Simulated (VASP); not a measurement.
Set up this calculation in VASP 6.6.1, as the native input.

- Task: single point
- Functional: HSE06
- Potentials or basis: VASP PAW PBE potentials, release 64 (Sn_d, S)
- Cutoff: 520 eV
- k mesh: 4 × 4 × 4
- Occupations: fermi-dirac, width 0.02 eV
- Spin: no spin polarisation
- Dipole correction: no
- Exchange at q = 0: truncated
- Grid for exact exchange (PRECFOCK): Normal
- Screening parameter: 0.2079 1/A
- Further INCAR settings: ALGO = Normal; EDIFF = 1e-07; NBANDS = 20

SnS2:

```xyz
3
Lattice="0.0000 3.2147 3.2147 3.2147 0.0000 3.2147 3.2147 3.2147 0.0000" Properties=species:S:1:pos:R:3 pbc="T T T"
Sn    0.0000    0.0000    0.0000
S     1.6074    1.6074    1.6074
S     4.8221    4.8221    4.8221
```

The cell was built by a generator and needn't be a form met in nature.

One way to write it, as run:

POSCAR

```
SnS2
1.0
    0.0000000000      3.2147128698      3.2147128698
    3.2147128698      0.0000000000      3.2147128698
    3.2147128698      3.2147128698      0.0000000000
Sn S
1 2
Direct
    0.0000000000      0.0000000000      0.0000000000
    0.2500000000      0.2500000000      0.2500000000
    0.7500000000      0.7500000000      0.7500000000
```

INCAR.step1

```
ALGO = Normal ; EDIFF = 1E-5
ENCUT = 520 ; GGA = PE
ISIF = 2 ; ISMEAR = -1
LASPH = True ; LCHARG = False
LREAL = False ; LWAVE = True
NBANDS = 20 ; NELM = 100
PREC = Accurate ; SIGMA = 0.02
```

INCAR.step2

```
ALGO = Normal ; EDIFF = 1E-7
ENCUT = 520 ; GGA = PE
HFSCREEN = 0.2079 ; ISIF = 2
ISMEAR = -1 ; ISTART = 1
LASPH = True ; LCHARG = False
LHFCALC = True ; LREAL = False
LWAVE = False ; NBANDS = 20
NELM = 100 ; PREC = Accurate
PRECFOCK = Normal ; SIGMA = 0.02
```

KPOINTS

```
k-points
0
Gamma
  4 4 4
```

Potentials or basis: VASP PAW PBE potentials, release 64 (Sn_d, S).

Launch:

```sh
$ cat potpaw_PBE.64/Sn_d/POTCAR potpaw_PBE.64/S/POTCAR > POTCAR
$ cp INCAR.step1 INCAR
$ mpirun -np 1 vasp_std > vasp.out
$ cp INCAR.step2 INCAR
$ mpirun -np 1 vasp_std > vasp.out
```

Results of the run:

| Item | Value |
| --- | --- |
| Pressure | -1.7 GPa |
| Band gap on the k mesh | none (metal or under the smearing width) |

Caveat: the k mesh is coarse (spacing up to 0.42 Å⁻¹), so the values aren't converged, least of all with exact exchange; the PAW data sets were made with another functional, which shifts forces and pressure a little.

Wall time 30 min on 1 thread of Intel(R) Xeon(R) Platinum 8259CL CPU @ 2.50GHz (Skylake/Cascade Lake) (shared host), peak memory 0.32 GiB.
